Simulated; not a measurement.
# Energy ranking of LiB2 structures

All numbers below come from DFT PBE, scalar-relativistic, plane waves, PAW. All cells share a 420 eV cutoff and Γ-centred k meshes spaced at most about 0.3 Å⁻¹ (about 0.25 or finer for metals, 2π included). No spin polarisation.

Formation energies are uncorrected and refer to the elements' standard structures at the same level.

Temperature and zero-point effects are left out. The comparison covers the computed candidates alone.

Invented guesses were relaxed alike, and ends that match in structure were merged. ΔE counts from the first row. Coordination counts B atoms around Li (those within 1.25 times the shortest such distance or 1.15 times the sum of covalent radii; a plus sign parts nearer from farther groups). The ends were matched against large subsets of the Crystallography Open Database and the Materials Project, so a missing match doesn't prove that a structure is unreported.

```tsv
#	reached from	type and space group	atoms	Å³/atom	coordination	ΔE (meV/atom)	gap on mesh (eV)	in databases
1	CuCl2 type (C2/m), changed on relaxing	Cmmm (No. 65)	3	9.0	Li 8+4	0	0.00	no match
2	random cell with space group Ima2	Imma (No. 74)	6	7.4	Li 12	69	0.00	no match
3	Fe2P type (P-62m)	P-62m (No. 189)	9	14.2	Li 3+6	329	0.00	no match
4	VNi2 type (Immm)	Immm (No. 71)	3	7.4	Li 8+2	430	0.00	no match
5	4-, 6-connected net, elements by coordination	R-3m (No. 166)	3	7.8	Li 6	605	0.00	no match
6	4-, 6-connected net, elements by coordination, changed on relaxing	Pmmm (No. 47)	3	9.6	Li 4+8	741	0.00	no match
7	4-, 6-connected net, elements by coordination	P-6m2 (No. 187)	3	7.6	Li 6	892	0.00	no match
```

The lowest: Space group Cmmm (No. 65), orthorhombic, a = 2.618 Å, b = 5.549 Å, c = 3.699 Å. Li has 8 B at 2.41 Å, 2 Li at 2.62 Å and 4 B at 2.68 Å; around B lie 3 B at 1.66–1.72 Å, 4 Li at 2.41 Å, 2 B at 2.62 Å and 2 Li at 2.68 Å. Its energy over the elements is −0.01 eV/atom. The formation energy is too near zero to say whether this cell lies below the elements. An observed structure of this formula, if there is one, may be missing.

```cif
data_structure
_symmetry_space_group_name_H-M 'P 1'
_symmetry_Int_Tables_number 1
_cell_length_a 3.0679
_cell_length_b 3.0679
_cell_length_c 3.6991
_cell_angle_alpha 90.000
_cell_angle_beta 90.000
_cell_angle_gamma 129.486
_cell_volume 26.87
loop_
_atom_site_label
_atom_site_type_symbol
_atom_site_fract_x
_atom_site_fract_y
_atom_site_fract_z
_atom_site_occupancy
Li1 Li 0.00000 0.00000 0.00000 1
B1 B 0.35073 0.64927 0.50000 1
B2 B 0.64927 0.35073 0.50000 1
```

The second: Space group Imma (No. 74), orthorhombic, a = 3.092 Å, b = 5.346 Å, c = 5.347 Å. Li has 12 B at 2.20–2.32 Å; around B lie 3 B at 1.79–1.86 Å, 1 B at 2.12 Å and 6 Li at 2.20–2.32 Å. Counting B atoms around Li, the first has Li 8+4 and the second has Li 12. The first and the second both hold B–B nets. Cells relaxed within their symmetry can be saddle points.

```yaml
crystal:
  lattice:
    - [-1.54576, 2.67284, 2.67344]
    - [1.54576, -2.67284, 2.67344]
    - [1.54576, 2.67284, -2.67344]
  atoms:
    - { symbol: Li, position: [0.30049, 0.55049, 0.75000] }
    - { symbol: Li, position: [0.69951, 0.44951, 0.25000] }
    - { symbol: B, position: [0.28222, 0.83378, 0.44844] }
    - { symbol: B, position: [0.88533, 0.83378, 0.05156] }
    - { symbol: B, position: [0.11467, 0.16622, 0.94844] }
    - { symbol: B, position: [0.71778, 0.16622, 0.55156] }
```

Some types were kept out of the candidates beforehand, so the set may lack a known form.
